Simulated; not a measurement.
Input

```yaml
crystal:
  lattice:
    - [-1.7976546712, 1.7976546712, 1.7976546712]
    - [1.7976546712, -1.7976546712, 1.7976546712]
    - [1.7976546712, 1.7976546712, -1.7976546712]
  atoms:
    - { symbol: Mg, position: [0.0, 0.0, 0.0] }
hamiltonian:
  xc: lda
  pseudopotentials:
    kind: paw
    paw:
      Mg: "pseudopotentials/Mg.paw"
basis:
  ecutwfc: 420
  fft_grid_basis: typed
kpoints:
  mp_grid: { grid: [12, 12, 12], shift: [0, 0, 0] }
magnetization:
  spin_polarized: false
scf:
  occupations: { method: fermi_dirac, width: 0.1 }
relax:
  max_steps: 60
  f_tol: 0.01
  cell: {}
output:
  write_density: true
  write_potential: true
  elf: true
  volumetric_format: npy
```

Terminal output

```
Warning: the record states the generating functional pbe (its physics header spells it `PBE`), which answers neither for hamiltonian.xc's functional nor for the lda family's — results may be inconsistent (PPs are generated against a specific XC)
Engine: dft, aarch64-unknown-linux-gnu
Pseudopotentials: kind: paw
Pseudopotential: Mg, paw, valence charge 10, recommended cutoff 420 eV (normal) 
Functional definition: SPW92
  exchange = slater_x
  correlation = pw_c
Crystal: 1 atoms, lattice volume = 23.237 Å³
Basis set: ecut = 420 eV, 459 PW (Γ)
Bands: 9, of which v1, the nominal top of the filled ones, is band 5 counted from 1 (4 counted from 0)
Symmetry: 48 space group operations
Space group: Im-3m (ITA 229), of the structure as read, at distance tolerance 2.9e-5 Å
k-points: 72 of 1728
Non-local potential: Mg, projectors of the file, l = 0: 3, l = 1: 2, l = 2: 1
PAW form: soft (Blöchl's): semilocal exchange-correlation on the pseudo side does not see the compensation charge
PAW frozen core: Mg, regenerated for the run's functional, and the local potential with it (the file was generated under x = pbe(κ = 0.804, μ = 0.2195149727645171), c = pbe(β = 0.06672455060314922))
PAW one-centre angular grid: Mg, 110 points (default); XC on 64 Gauss nodes
Initial density: superposition of atomic densities (neutral atoms: chi_scale 0, normalization atom), corrected by the library's trained network
Initial wavefunctions: pseudopotential atomic-orbital guess
Functional: x = slater, c = lda
SCF iter   1: F=—  HF=-1901.567670 eV  |F-HF|=—  |Δ(HF+E_count)|=         —  Δρ=6.06e-3  dr2=2.92e-3  ethr=1.77e-3  ⟨swp⟩=5.7  Hψ=4570  notcnv=0
SCF iter   2: F=—  HF=-1901.564315 eV  |F-HF|=—  |Δ(HF+E_count)|=   3.36e-3  Δρ=1.82e-3  dr2=3.77e-4  ethr=2.92e-5  ⟨swp⟩=2.0  Hψ=1545  notcnv=0
SCF iter   3: F=—  HF=-1901.564110 eV  |F-HF|=—  |Δ(HF+E_count)|=   2.04e-4  Δρ=2.54e-4  dr2=1.82e-5  ethr=3.77e-6  ⟨swp⟩=2.0  Hψ=936  notcnv=0
SCF iter   4: F=—  HF=-1901.564110 eV  |F-HF|=—  |Δ(HF+E_count)|=   1.35e-7  Δρ=2.91e-5  dr2=7.63e-8  ethr=1.82e-7  ⟨swp⟩=1.7  Hψ=706  notcnv=0
iter 5 did not close the SCF: its close was put off for the readings that it lacked (scf_convergence_deferred on its scf_iter line)
SCF iter   5: F=-1901.564110 eV  HF=-1901.564110 eV  |F-HF|=5.09e-11  |Δ(HF+E_count)|=   9.77e-8  Δρ=1.40e-6  dr2=1.43e-10  ethr=7.63e-10  ⟨swp⟩=2.0  Hψ=1013  notcnv=0
SCF iter   6: F=-1901.564110 eV  HF=-1901.564110 eV  |F-HF|=4.32e-12  |Δ(HF+E_count)|=  7.14e-11  Δρ=1.51e-7  dr2=2.20e-12  ethr=1.43e-12  ⟨swp⟩=3.9  Hψ=2615  notcnv=0
SCF 1 converged in 6 iterations: F = -1901.564110 eV  dr2 = 2.20e-12
relax step   1: F+E_penalty+E_count = -1901.56411025 eV  Δ(F+E_penalty+E_count) = +0.000e0 eV  max|allowed force component| = 0.000e0 eV/Å  Δτ_max = 0.0000 Å  P = -2.448 GPa  Ω = 23.237 Å³  (6 SCF iters, accepted)
...
Initial wavefunctions: pseudopotential atomic-orbital guess (no wavefunctions were taken with the density)
iter 1 solved again at ethr=8.52e-9 eV; its pass at ethr=3.10e-3 eV (dr2=8.52e-7 eV) is discarded
SCF iter   1: F=—  HF=-1901.577571 eV  |F-HF|=—  |Δ(HF+E_count)|=         —  Δρ=1.27e-5  dr2=4.10e-9  ethr=8.52e-9  ⟨swp⟩=4.1  Hψ=6636  notcnv=0
SCF iter   2: F=—  HF=-1901.577571 eV  |F-HF|=—  |Δ(HF+E_count)|=   9.38e-8  Δρ=5.71e-6  dr2=7.80e-10  ethr=4.10e-11  ⟨swp⟩=2.0  Hψ=939  notcnv=0
SCF iter   3: F=—  HF=-1901.577571 eV  |F-HF|=—  |Δ(HF+E_count)|=   2.33e-9  Δρ=1.12e-6  dr2=3.15e-11  ethr=7.80e-12  ⟨swp⟩=2.1  Hψ=1001  notcnv=0
SCF iter   4: F=-1901.577571 eV  HF=-1901.577571 eV  |F-HF|=2.27e-13  |Δ(HF+E_count)|=  1.14e-10  Δρ=2.63e-8  dr2=7.97e-14  ethr=1.00e-12  ⟨swp⟩=5.3  Hψ=2470  notcnv=0
SCF 5 converged in 4 iterations: F = -1901.577571 eV  dr2 = 7.97e-14
relax step   5: F+E_penalty+E_count = -1901.57757073 eV  Δ(F+E_penalty+E_count) = +2.390e-5 eV  max|allowed force component| = 0.000e0 eV/Å  Δτ_max = 0.0000 Å  P = -0.005 GPa  Ω = 21.586 Å³  stress off target by 4.58e-3 GPa  SCF on the basis re-selected at this cell (its energy is not comparable with the rows above)  (4 SCF iters)
basis re-selected at this cell: Δ(F+E_penalty+E_count) = +2.390e-5 eV, ΔP = -0.001 GPa vs the last step (what re-selecting the basis moved, of the pressure what is left beyond the Pulay correction that the steps carried, after the strain that the cell walked since its last selection, with what the two solves' SCF thresholds leave and, on support functions, any second-order correction that the steps lacked; it is no measure of the basis error at this ecutwfc). This SCF's stress stands 4.58e-3 GPa from its target on what of the cell is left free (relax.cell.stress_tol is 5.00e-2 GPa) and its largest allowed force component is 0.00e0 eV/Å (relax.f_tol is 1.00e-2 eV/Å): within both
SCF converged after 4 iterations
Free energy (F): -1901.577571 eV
Harris-Foulkes:  -1901.577571 eV  (|F-HF|=2.27e-13)
Internal energy: -1901.562205 eV  (E = F + TS)
E sigma→0 (E₀):  -1901.569888 eV
Entropy (-TS):   -0.015366 eV (-15.366 meV/atom)
Fermi energy:    5.974684 eV
--- Per-component energies (eV) ---
  E_band       = -352.727659
  E_kinetic    = 75.580436
  E_local      = -1595.375325  (includes V_loc(G=0)·N_el)
  E_nonlocal   = 96.647179
  E_hartree    = 568.061520
  E_xc         = -28.412277
  E_vxc        = -36.937351  (∫ρ·V_xc dr)
  E_paw        = -271.307487  (= ΣΔE_a)
  E_vpaw       = -28.765639  (= ΣTr[D̂ρ^β])
  E_aug_tail   = 0.000001  (compensation charges beyond the density's cutoff)
  E_ewald      = -746.906731
  E_core_change = 0.150479  (= ΣΔE_core)
  E_smearing   = -0.015366  (= −TS)
  E_closure    = 0.000000  (closes the sum)
  Σ components = -1901.577571   (vs F -1901.577571, Δ=0.00e0)
--- Forces (eV/Å), atoms counted from 1 ---
  atom   1  Mg     0.00000000     0.00000000     0.00000000
  max |Σ_I F_I| component: 1.85e-32 eV/Å
--- Stress (GPa, compression-positive) ---
       -0.004579      -0.000000       0.000000
        0.000000      -0.004579       0.000000
        0.000000       0.000000      -0.004579
  P = ⅓ Tr σ = -0.0046 GPa (-0.046 kbar)
--- Band table (eV; the first three rows and the last of 72) ---
  k-point 0: bands = ["-69.3137", "-36.7182", "-36.7182", "-36.7182", "-1.2103", "19.3097", "19.3097", "19.3097", "21.4724"]
  k-point 1: bands = ["-69.3134", "-36.7211", "-36.7192", "-36.7182", "-1.0396", "17.5638", "18.5618", "18.6295", "20.1777"]
  k-point 2: bands = ["-69.3125", "-36.7289", "-36.7220", "-36.7182", "-0.5298", "14.6334", "17.3354", "17.6131", "18.8926"]
  k-point 71: bands = ["-69.3054", "-36.7500", "-36.7500", "-36.7500", "9.9826", "9.9826", "9.9826", "10.0799", "10.0799"]
--- Relaxed structure (4 steps of the walk, 4 accepted, 1 SCFs on fresh bases) ---
  F+E_penalty+E_count = -1901.57757073 eV   max|allowed force component| = 0.000e0 eV/Å   (the final SCF, on the basis selected at the relaxed cell)
  cell:  # Å, volume = 21.5857 Å³
    - [-1.7540232708062906, 1.7540232708062906, 1.7540232708062906]
    - [1.7540232708062906, -1.7540232708062906, 1.7540232708062906]
    - [1.7540232708062906, 1.7540232708062906, -1.7540232708062906]
  atoms:
    - { symbol: Mg, position: [0.0, 0.0, 0.0] }
```

Timing: the run behind this took 2.1 s of wall time on 2 threads of Arm Neoverse V2. The host was shared, so the time is rough. The program was a development build.
